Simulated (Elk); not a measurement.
Eigenvalues along a path: a virtual crystal with nuclear charges 72.20

```
cell (Å)
  0.0000 2.1691 2.1691
  2.1691 0.0000 2.1691
  2.1691 2.1691 0.0000
atom  nuclear charge  fractional position
  1  72.20  0.0000 0.0000 0.0000
```

This is a prototype cell at a chosen volume, and whether it is the ground state is a separate question.

All numbers are PBEsol results (scalar-relativistic) from Elk 11.2.3 (with local patches), with a Γ-centred 15×15×15 k mesh, Fermi–Dirac smearing of 0.054 eV, R·Kmax = 7.5, lmax = 8, sphere radii Z=72.20 2.60 bohr, no spin polarisation. Methods: all-electron APW+lo with Dirac cores.

This run: fcc structure.

Fractional nuclear charges stand for the mean of neighbouring elements (virtual-crystal approximation).

Spin–orbit coupling is left out of the bands (the Dirac cores keep it), which matters for the heavy atoms. Elk's basis wasn't converged run by run.

Path points, in fractions of the reciprocal vectors: Γ (0.000, 0.000, 0.000), X (0.500, 0.000, 0.500), U (0.625, 0.250, 0.625), K (0.375, 0.375, 0.750), L (0.500, 0.500, 0.500), W (0.500, 0.250, 0.750). The distance column jumps between branches of the path. Levels in eV from the Fermi level; bands 5 to 17, counted from the lowest band of the run. The gap is zero.

```
# k(1/Å) point b5 b6 b7 b8 b9 b10 b11 b12 b13 b14 b15 b16 b17
0.000 Γ -13.01 -12.98 -12.98 -12.98 -12.91 -12.91 -12.91 -7.60 1.19 1.19 1.19 4.27 4.27
0.207 - -13.00 -12.98 -12.98 -12.98 -12.91 -12.91 -12.91 -7.34 0.89 1.35 1.35 3.88 4.37
0.414 - -12.99 -12.98 -12.98 -12.98 -12.92 -12.92 -12.92 -6.59 0.17 1.82 1.82 2.89 4.65
0.621 - -12.98 -12.98 -12.97 -12.97 -12.94 -12.93 -12.93 -5.50 -0.69 1.77 2.60 2.60 5.08
0.828 - -12.97 -12.95 -12.95 -12.95 -12.95 -12.94 -12.94 -4.38 -1.47 1.05 3.68 3.68 5.60
1.035 - -12.97 -12.96 -12.95 -12.95 -12.94 -12.94 -12.93 -3.75 -2.09 1.27 5.00 5.00 6.12
1.241 - -12.97 -12.96 -12.96 -12.95 -12.94 -12.94 -12.92 -3.70 -2.47 2.30 6.47 6.47 6.52
1.448 X -12.98 -12.96 -12.96 -12.95 -12.94 -12.94 -12.92 -3.75 -2.61 2.92 6.66 7.38 7.38
1.619 - -12.98 -12.96 -12.96 -12.95 -12.94 -12.94 -12.91 -3.60 -2.48 2.54 6.12 7.25 7.92
1.790 - -12.97 -12.97 -12.96 -12.95 -12.95 -12.94 -12.91 -3.20 -2.14 1.73 5.08 6.85 8.21
1.960 U -12.98 -12.97 -12.95 -12.95 -12.95 -12.93 -12.91 -2.65 -1.72 0.89 4.08 6.24 7.20
2.847 K -12.98 -12.97 -12.95 -12.95 -12.95 -12.93 -12.91 -2.65 -1.72 0.89 4.08 6.24 7.20
3.039 - -12.99 -12.96 -12.96 -12.95 -12.95 -12.93 -12.92 -2.02 -1.47 0.12 3.21 5.40 6.99
3.231 - -12.99 -12.97 -12.96 -12.96 -12.94 -12.92 -12.92 -2.34 -0.89 -0.40 2.64 4.47 7.68
3.423 - -12.99 -12.97 -12.97 -12.95 -12.95 -12.93 -12.92 -3.38 -0.60 0.00 2.43 3.58 7.52
3.615 - -12.99 -12.98 -12.96 -12.95 -12.94 -12.94 -12.91 -4.60 -0.48 0.85 2.55 2.78 6.17
3.808 - -12.99 -12.99 -12.96 -12.96 -12.94 -12.93 -12.91 -5.77 -0.10 1.45 2.10 2.94 4.94
4.000 - -13.00 -12.98 -12.98 -12.97 -12.92 -12.92 -12.91 -6.73 0.44 1.55 1.60 3.52 4.34
4.192 - -13.01 -12.98 -12.98 -12.98 -12.91 -12.91 -12.91 -7.37 0.97 1.30 1.32 4.04 4.25
4.384 Γ -13.01 -12.98 -12.98 -12.98 -12.91 -12.91 -12.91 -7.60 1.19 1.19 1.19 4.27 4.27
4.593 - -13.00 -12.98 -12.98 -12.98 -12.91 -12.91 -12.91 -7.33 0.94 1.32 1.32 4.13 4.13
4.802 - -13.00 -12.98 -12.97 -12.97 -12.92 -12.92 -12.90 -6.59 0.39 1.57 1.57 3.95 3.95
5.011 - -13.00 -12.97 -12.96 -12.96 -12.94 -12.94 -12.90 -5.58 -0.07 1.59 1.59 4.27 4.27
5.220 - -13.01 -12.97 -12.97 -12.95 -12.94 -12.94 -12.90 -4.64 -0.08 1.31 1.31 5.17 5.17
5.429 - -13.01 -12.98 -12.98 -12.93 -12.93 -12.93 -12.90 -4.15 0.45 1.05 1.05 6.20 6.20
5.638 L -13.01 -12.98 -12.98 -12.92 -12.92 -12.92 -12.90 -4.03 0.82 0.96 0.96 6.68 6.68
5.809 - -13.01 -12.98 -12.98 -12.93 -12.93 -12.92 -12.90 -3.84 0.34 1.03 1.11 6.61 6.90
5.979 - -13.00 -12.99 -12.98 -12.93 -12.93 -12.92 -12.91 -3.32 -0.38 0.76 1.58 6.36 7.52
6.150 - -12.99 -12.98 -12.97 -12.94 -12.93 -12.93 -12.92 -2.55 -1.08 0.30 2.27 6.00 8.38
6.321 - -12.98 -12.98 -12.97 -12.94 -12.94 -12.93 -12.92 -1.69 -1.65 -0.15 2.81 5.95 9.02
6.491 - -12.98 -12.97 -12.96 -12.95 -12.94 -12.94 -12.91 -2.02 -0.91 -0.45 2.71 6.76 9.14
6.662 W -12.97 -12.97 -12.97 -12.95 -12.95 -12.94 -12.91 -2.15 -0.56 -0.56 2.50 7.41 9.91
6.843 - -12.97 -12.97 -12.96 -12.95 -12.94 -12.94 -12.91 -2.48 -1.42 0.45 3.12 7.41 9.66
7.024 - -12.97 -12.96 -12.96 -12.95 -12.94 -12.94 -12.91 -3.10 -2.07 1.52 4.52 7.40 8.75
7.205 - -12.97 -12.96 -12.96 -12.95 -12.94 -12.94 -12.91 -3.58 -2.47 2.48 5.99 7.40 7.83
7.386 X -12.98 -12.96 -12.96 -12.95 -12.94 -12.94 -12.92 -3.75 -2.61 2.92 6.66 7.38 7.38
```

Time and hardware: the Elk run behind this took 35 s (wall time) on one thread of Arm Neoverse N1. Launch command: `OMP_NUM_THREADS=1 elk`. The host was shared, so the time is rough.
